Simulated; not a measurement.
## Energy ranking of Ca3SiS structures

The calculation used DFT PBE, scalar-relativistic, plane waves, PAW. All cells share a 420 eV cutoff and Γ-centred k meshes spaced at most about 0.3 Å⁻¹ (about 0.25 or finer for metals, 2π included). No spin polarisation.

Energies over the elements count from the elements' standard structures at the same level, with no fitted energy shifts.

All energies are static (0 K, no zero-point motion). Larger cells and other orderings weren't all tried, so the list isn't exhaustive. Kohn–Sham gaps at this level usually fall short of measured ones. The zero gap of P4mm, Pm-3m at 33.5 Å³/atom may come from the functional, which often closes small gaps. A magnetic state wasn't ruled out in cells without spin, among them P4/mmm, P6/mmm. The reference form of S is held partly by dispersion forces, which this level lacks.

Invented guesses were relaxed alike, and ends that match in structure were merged. ΔE counts from the first row. Coordination counts S or Si atoms around Ca (for each partner element, those within 1.25 times its shortest distance or 1.15 times the sum of covalent radii, where it is the nearest in units of that sum or under 1.3; a plus sign parts groups by distance over the sum of covalent radii; the shortest distance is added where it exceeds 1.18 times the sum of covalent radii; a slash parts the counts of unlike sites). The ends were matched against large subsets of the Crystallography Open Database and the Materials Project, so a missing match doesn't prove that a structure is unreported.

```csv
#,reached from,type and space group,atoms,Å³/atom,coordination,ΔE (meV/atom),gap on mesh (eV),in databases
1,"a relaxed cell, shaken at random and relaxed again",Pm (No. 6),5,30.3,Ca 2+2,0,0.63,no match
2,Y3PbC type (Pm-3m),"antiperovskite, Pm-3m (No. 221)",5,28.7,Ca 2+4,21,0.13,no match
3,random cell,P4/mmm (No. 123),5,28.0,Ca 4/1+4,138,0.00,no match
4,TiPbO3 type (P4mm),P4mm (No. 99),5,35.5,Ca 2/4,175,0.00,no match
5,SrVO3 type (Pm-3m),"antiperovskite, Pm-3m (No. 221)",5,33.5,Ca 2,357,0.00,no match
6,random cell,P6/mmm (No. 191),5,36.0,Ca 2 from 3.4 Å,1042,0.00,no match
```

The lowest: Space group Pm (No. 6), monoclinic, a = 5.309 Å, b = 5.193 Å, c = 5.494 Å, β = 92.8°. Around Ca on its first site lie 2 S at 2.64 Å, 1 Si at 3.06 Å and 1 Si at 3.27 Å; around Ca on its second site lie 1 S at 2.68 Å, 1 S at 2.86 Å, 1 Ca at 3.32 Å and 2 Si at 3.33 Å; Ca on its third site is surrounded by 2 S at 2.65–2.69 Å and 2 Si at 3.21 Å; around Si lie 6 Ca at 3.06–3.33 Å; around S lie 5 Ca at 2.64–2.69 Å and 1 Ca at 2.86 Å. Its energy over the elements is −0.845 eV/atom. Whether it is stable depends on the other phases of the system, which aren't compared here. An observed structure of this formula, if there is one, may be missing.

Space group Pm (No. 6). a = 5.309 Å, b = 5.193 Å, c = 5.494 Å, α = 90.00°, β = 92.76°, γ = 90.00°
```json
{"atom": "Ca", "site": "1b", "symmetry": "m", "x": "0.4857", "y": "0.5000", "z": "0.4247"}
{"atom": "Ca", "site": "1a", "symmetry": "m", "x": "0.5666", "y": "0.0000", "z": "0.9983"}
{"atom": "Ca", "site": "1a", "symmetry": "m", "x": "0.0009", "y": "0.0000", "z": "0.4538"}
{"atom": "Si", "site": "1b", "symmetry": "m", "x": "0.9467", "y": "0.5000", "z": "0.1112"}
{"atom": "S", "site": "1a", "symmetry": "m", "x": "0.5002", "y": "0.0000", "z": "0.5120"}
```

The second: Space group Pm-3m (No. 221), cubic, a = 5.233 Å. Ca has 2 S at 2.62 Å, 4 Si at 3.70 Å and 8 Ca at 3.70 Å; around Si lie 12 Ca at 3.70 Å; S is surrounded by 6 Ca at 2.62 Å. Counting S or Si atoms around Ca, the first has Ca 2+2 and the second has Ca 2+4. Shaken at random and relaxed again, row 2 falls into row 1, 21 meV/atom lower, so it is a saddle point or a shallow minimum. Cells without such a test can be saddle points.

```cif
data_structure
_symmetry_space_group_name_H-M 'Pm-3m'
_symmetry_Int_Tables_number 221
_cell_length_a 5.2327
_cell_length_b 5.2327
_cell_length_c 5.2327
_cell_angle_alpha 90.000
_cell_angle_beta 90.000
_cell_angle_gamma 90.000
_cell_volume 143.28
loop_
_atom_site_label
_atom_site_type_symbol
_atom_site_symmetry_multiplicity
_atom_site_Wyckoff_symbol
_atom_site_fract_x
_atom_site_fract_y
_atom_site_fract_z
_atom_site_occupancy
Ca1 Ca 3 c 0.50000 0.00000 0.50000 1
Si1 Si 1 a 0.00000 0.00000 0.00000 1
S1 S 1 b 0.50000 0.50000 0.50000 1
```

Some types were kept out of the candidates beforehand, so the set may lack a known form.
